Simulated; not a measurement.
A 10-atom cell of BaSrTi₂O₆ built on the cubic perovskite structure (relaxed group P4/mmm), relaxed with r2SCAN: it is tetragonal, P4/mmm (No. 123); conventional cell a = 3.951 Å, c = 7.899 Å, 12.33 Å³ an atom. Sr has 12 O at 2.75–2.79 Å; Ti has 6 O at 1.93–2.01 Å; O has 2 Ti at 1.98 Å and 2 Sr at 2.75 Å and 2 Ba at 2.84 Å; O has 2 Ti at 1.93 Å and 4 Sr at 2.79 Å; Ba has 12 O at 2.79–2.84 Å; O has 2 Ti at 2.01 Å and 4 Ba at 2.79 Å. The primitive cell holds 10 atoms in 123.33 Å³. The cell comes from a prototype generator: it can be a known phase or a hypothetical one. Spin polarisation is off.

Computed values: HSE06 (4×4×2) gives a least gap of 3.26 eV and a least direct gap of 3.49 eV. r2SCAN's ε∞ is 5.84.

Question: What is the density?

Answer: The cell holds 1 Sr, 2 Ti, 6 O, 1 Ba: M = 1×87.620 + 2×47.867 + 6×15.999 + 1×137.327 = 416.67 u in V = 123.33 Å³. ρ = 1.66054 × M/V = 1.66054 × 416.67/123.33 = 5.610 g/cm³, for the static r2SCAN lattice.

Question: At what wavelength does absorption set in by HSE06, excitons left aside?

Answer: λ = 1239.84 eV nm/E: 380 nm for the least gap, where it needs phonons and is weak, and 355 nm for direct transitions.

Question: What refractive index and reflectivity at normal incidence follow, below the gap and above the phonons?

Answer: n = √5.84 = 2.417; R = ((n − 1)/(n + 1))² = (1.417/3.417)² = 17.2 % a face.

The runs are scalar-relativistic, without spin-orbit coupling.

The meshes of the hybrids are coarse, so their gaps aren't converged to the digits shown.

For a response run the program warns that the ground state's bands aren't all converged, so ε∞ carries an extra error.

Time and hardware: 5 timed runs behind this (inputs of 10 atoms) took 9 to 55 s of wall time each (median 35 s), on 2 threads of AMD EPYC 7R13 (Zen 3), plus one NVIDIA H100 GPU for 2 of the runs. Among them: HSE06 single point, 35 s on one NVIDIA H100 GPU, with 2 threads; r2SCAN relaxation, 43 s on 2 threads. Each time covers all that its run computed. The hosts were shared with other jobs. The program was a development build.
